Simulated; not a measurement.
Understanding LaSb, relaxed from a wurtzite start to space group P6_3/mmc (read at 0.02 Å) from first principles

Level of theory: DFT, PBE, scalar-relativistic, no spin polarisation; plane waves to 420 eV with PAW datasets, Γ-centred 8×8×4 mesh, 0.05 eV Gaussian smearing; PAW files: the program's generated set soft_2.

This is a trial structure; measured cells of the compound in the Crystallography Open Database are in space group Fm-3m (rock salt).

The relaxed structure (symmetry read at 0.01 Å). Symmetry: P6_3/mmc, No. 194, hexagonal system. Conventional cell: a = 5.562 Å, b = 5.562 Å, c = 6.486 Å, α = 90.00°, β = 90.00°, γ = 120.00°. La (site symmetry -6m2) is surrounded by 5 Sb at 3.21 to 3.24 Å. Sb (site symmetry -6m2) has 5 La at 3.21 to 3.24 Å as nearest neighbours. (Neighbours are counted to 15 % beyond the shortest distance.)

Results at this level of theory:

```
Volume                                                : 43.44 Å³/atom
Band gap                                              : zero (semimetal)
Density of states at the Fermi level                  : about 0.0005 states/(eV·atom) (so small a value isn't resolved on this mesh)
Bader charges                                         : La 1.52; Sb -1.52 e
f electrons (orthogonalised atomic orbitals)          : La 0.17
Formation energy from the elements (0 K, uncorrected) : -1.03 eV/atom
Bulk modulus (Birch–Murnaghan)                        : 39 GPa
Pressure derivative B0′                               : 4.2
```

Formal charges La³⁺, Sb³⁻ balance and leave closed shells on every ion, yet the run finds no gap: the anions' valence bands overlap the cations' empty bands. Semilocal functionals make gaps too small, by up to about 1 eV in such compounds, so the real crystal may have a narrow gap or be a semimetal.

Question: How ionic is it?

Answer: Bader charges against formal ones: La +1.52 (+3), Sb −1.52 (−3). The cations give up 51 % of the formal charge; Bader charges stay under formal ones because the anions' density reaches into the cations' basins, the more so the higher the formal charge and the softer the anion.

Question: How stiff is it, in energy terms?

Answer: B0·V0 = 38.8 GPa × 43.45 Å³ = 10.52 eV/atom sets the scale: near the minimum ΔE ≈ ½ B0 V0 x², with x = V/V0 − 1, and a pressure of 0.4 GPa squeezes the volume by about 1 %. At the ends of the curve: x = −5.5 % predicts 15.9 meV/atom and the run gives 17.6; x = +10.0 % predicts 52.5 meV/atom and the run gives 44.5. Compression costs more and expansion less than the parabola says, since the crystal stiffens as it shrinks; B0′ measures that.

These numbers lack spin–orbit coupling.

Wall time of the runs with 4 atoms in the input, where recorded: PBE fixed-volume relaxation (7 runs), 12 to 21 s each; PBE single point, 40 s. They ran on 2 threads of Arm Neoverse V2. Launch command: `dft run input.yaml --threads 2 --pin off --max-ram 2662MiB --backend cpu --events-out ev --progress --plain --runs-dir out`. The times give a sense of scale, and aren't a controlled comparison. The hosts were shared, and the program was a development build.
